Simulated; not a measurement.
AlP: from a trial structure to a relaxed crystal

Level of theory: DFT PBE, scalar-relativistic, plane waves, PAW. Cutoff 420 eV, Γ-centred k mesh, Gaussian smearing, no spin polarisation in the final step.

The start puts AlP on the CrB structure type (Cmcm, No. 63), with Al in place of Cr, P in place of B, at a guessed volume.

```yaml
crystal:
  lattice:
    - [1.97948, -5.22290, 0.00000]
    - [1.97948, 5.22290, 0.00000]
    - [0.00000, 0.00000, 3.93222]
  atoms:
    - { symbol: Al, position: [0.85400, 0.14600, 0.75000] }
    - { symbol: Al, position: [0.14600, 0.85400, 0.25000] }
    - { symbol: P, position: [0.55000, 0.45000, 0.75000] }
    - { symbol: P, position: [0.45000, 0.55000, 0.25000] }
```

Cell and atoms relax at zero pressure; the relaxation can't lower the symmetry of the start. After a coarse first stage the cell is made exact in the group found at 0.06 Å.

The zero of energy is the elements' standard structures at the same level; no fitted shifts are applied.

(1) Describe the relaxed structure.

(2) What are its volume, energy, density and gap?

Answers

(1) It keeps Cmcm (No. 63), but not the shape of the type it started on. Conventional cell: a = 3.449 Å, b = 13.818 Å, c = 3.459 Å. Around Al lie 5 P at 2.47–2.51 Å; P is coordinated by 5 Al at 2.47–2.51 Å.

Space group Cmcm (No. 63). a = 3.449 Å, b = 13.818 Å, c = 3.459 Å, α = 90.00°, β = 90.00°, γ = 90.00°
| atom | site | symmetry | x | y | z |
| --- | --- | --- | --- | --- | --- |
| Al | 4c | m2m | 0.5000 | 0.6815 | 0.7500 |
| P | 4c | m2m | 0.5000 | 0.8600 | 0.7500 |

(2) The volume per atom is 20.6 Å³ and the density is 2.3 g/cm³. The energy over the elements is -0.20 eV/atom and the gap on the 14×14×14 mesh is 0 eV (a metal).

The final run used a 14×14×14 mesh on its 4-atom cell and 0.10 eV smearing. The k mesh leaves about 4 meV/atom of noise in metals. Weakly bound directions are ill-defined at this level, which has no dispersion term. Symmetry constrained the relaxation, so the result can be a saddle point. The steps took roughly 5 core-minutes in all.